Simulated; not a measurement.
## Energy, volume and coordination in MoW3

All numbers below come from DFT PBE, scalar-relativistic, plane waves, PAW. Settings: cutoff 420 eV, Γ-centred meshes spaced at most about 0.3 Å⁻¹, and about 0.25 Å⁻¹ or finer for metals (2π included), Gaussian smearing. No spin polarisation.

Temperature and zero-point effects are left out. Rows are sorted by volume; energies count from the lowest form computed. Coordination counts all near atoms (those within 1.25 times the shortest distance at each site; a plus sign parts nearer from farther groups; a slash parts the counts of unlike sites). The table shows 6 of 9 forms computed.

```csv
row,form,source,atoms,coordination,V (Å³/atom),gap on mesh (eV),ΔE (meV/atom)
1,"BiF3 (D0_3) type, Fm-3m",invented,4,"Mo 8+6, W 8+6",16.0,0,0
2,P4/mmm,invented,4,"Mo 8+6, W 8+6",16.0,0,2
3,Cmmm,invented,4,"Mo 8+6, W 8+6",16.1,0,10
4,"A15 type, Pm-3n",invented,8,"Mo 12, W 2+12",16.3,0,?
5,"TiAl3 (D0_22) type, I4/mmm",invented,4,"Mo 4+8, W 4+8",16.4,0,378
6,"Na3As type, P6_3/mmc",invented,8,"Mo 5+6, W 3+6/1+10",17.2,0,715
```

The cell of row 4:

```yaml
crystal:
  lattice:
    - [5.07023, 0.00000, 0.00000]
    - [0.00000, 5.07023, 0.00000]
    - [0.00000, 0.00000, 5.07023]
  atoms:
    - { symbol: Mo, position: [0.00000, 0.00000, 0.00000] }
    - { symbol: Mo, position: [0.50000, 0.50000, 0.50000] }
    - { symbol: W, position: [0.00000, 0.50000, 0.25000] }
    - { symbol: W, position: [0.00000, 0.50000, 0.75000] }
    - { symbol: W, position: [0.25000, 0.00000, 0.50000] }
    - { symbol: W, position: [0.75000, 0.00000, 0.50000] }
    - { symbol: W, position: [0.50000, 0.75000, 0.00000] }
    - { symbol: W, position: [0.50000, 0.25000, 0.00000] }
```

**Question.** Estimate the missing energy, and say where the row ranks.

**Answer.** 107 meV/atom, which puts it above row 3 and below row 5. Counting all near atoms, row 4 has Mo 12, W 2+12 and the lowest form (row 1) has Mo 8+6, W 8+6.

An observed structure of this formula, if there is one, may be missing.

These runs have no spin–orbit coupling, which can matter for W. Cells relaxed within their symmetry can be saddle points. Some candidate types were left out of the draw beforehand, so a known form may be missing.
